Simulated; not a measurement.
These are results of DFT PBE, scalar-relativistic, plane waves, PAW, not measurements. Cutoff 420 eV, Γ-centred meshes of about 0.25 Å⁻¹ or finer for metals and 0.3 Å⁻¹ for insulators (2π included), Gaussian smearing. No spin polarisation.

These are static total energies at zero pressure.

Compare these two cells of Na₂Te₂H, each relaxed at this level.

1.

```cif
data_structure
_symmetry_space_group_name_H-M 'Immm'
_symmetry_Int_Tables_number 71
_cell_length_a 4.5615
_cell_length_b 7.0559
_cell_length_c 8.9566
_cell_angle_alpha 90.000
_cell_angle_beta 90.000
_cell_angle_gamma 90.000
_cell_volume 288.27
loop_
_atom_site_label
_atom_site_type_symbol
_atom_site_symmetry_multiplicity
_atom_site_Wyckoff_symbol
_atom_site_fract_x
_atom_site_fract_y
_atom_site_fract_z
_atom_site_occupancy
Na1 Na 4 j 0.00000 0.50000 0.29720 1
Te1 Te 4 g 0.00000 0.77629 0.00000 1
H1 H 2 d 0.00000 0.50000 0.00000 1
```

2.

```cif
data_structure
_symmetry_space_group_name_H-M 'C2/m'
_symmetry_Int_Tables_number 12
_cell_length_a 6.4464
_cell_length_b 11.3010
_cell_length_c 9.9146
_cell_angle_alpha 90.000
_cell_angle_beta 104.214
_cell_angle_gamma 90.000
_cell_volume 700.17
loop_
_atom_site_label
_atom_site_type_symbol
_atom_site_symmetry_multiplicity
_atom_site_Wyckoff_symbol
_atom_site_fract_x
_atom_site_fract_y
_atom_site_fract_z
_atom_site_occupancy
Na1 Na 8 j 0.39895 0.30563 0.73341 1
Te1 Te 4 e 0.75000 0.25000 0.00000 1
Te2 Te 4 h 0.50000 0.12392 0.50000 1
H1 H 4 h 0.00000 0.03344 0.50000 1
```

Task: Which form is favoured at zero pressure, and by what margin per atom?

Result: Cell 1 is lower, by 30 meV/atom. Cell 1 has space group Immm (No. 71), 28.8 Å³/atom and no gap on its mesh; cell 2 has space group C2/m (No. 12), 35.0 Å³/atom and no gap. The shortest distance is 1.95 Å (Te–H) in cell 1 and 0.76 Å (H–H) in cell 2. Cell 2 holds Te–Te pairs (shortest 2.80 Å) and H–H pairs as short as in free H₂ molecules (shortest 0.76 Å); in cell 1 the shortest Te–Te distance is 3.16 Å, near bonding range too and the shortest H–H distance is 4.56 Å. The denser one is the lower, and pressure would at first widen the difference. In cell 1, Na has 1 H at 2.66 Å and 6 Te at 3.30–3.32 Å; Te is surrounded by 1 H at 1.95 Å, 1 Te at 3.16 Å and 6 Na at 3.30–3.32 Å; H has 2 Te at 1.95 Å and 2 Na at 2.66 Å. In cell 2, Na is surrounded by 4 Te at 3.09–3.28 Å, 1 H at 3.13 Å, 2 Na at 3.46 Å and 1 H at 3.63 Å; Te on a site of symmetry -1 is surrounded by 4 Na at 3.09 Å and 2 Te at 3.22 Å; H has 1 H at 0.76 Å, 2 Na at 3.13 Å, 2 Te at 3.38 Å and 2 Na at 3.63 Å; 1 more site not described. Both come from trial cells of a structure search, whose lowest cell (P-1, 27.1 Å³/atom) lies 55 meV/atom below the lower of the two.

The k mesh leaves some 4 meV/atom of noise in the energy of each metallic cell. Spin–orbit coupling, which can matter for Te, is left out. In Immm an odd number of electrons in the primitive cell allows no gap without spin; a larger cell or a magnetic state could open one. With hydrogen, zero-point motion can shift such differences by 10 meV/atom or more. Cells relaxed within their symmetry can be saddle points. Some structure types and database cells were kept out of the candidates from the start, so a known form may be missing.

Run times: 3 of the runs behind this (PBE cell relaxation; inputs of 5 to 10 atoms) took 3.8 to 7.4 min of wall time each, on one thread of Arm Neoverse V1. Launch command: `dft run input.yaml --threads 1 --pin off --max-ram 2560MiB --backend cpu --events-out ev --progress --plain --runs-dir out`. The hosts were shared, and the program was a development build.
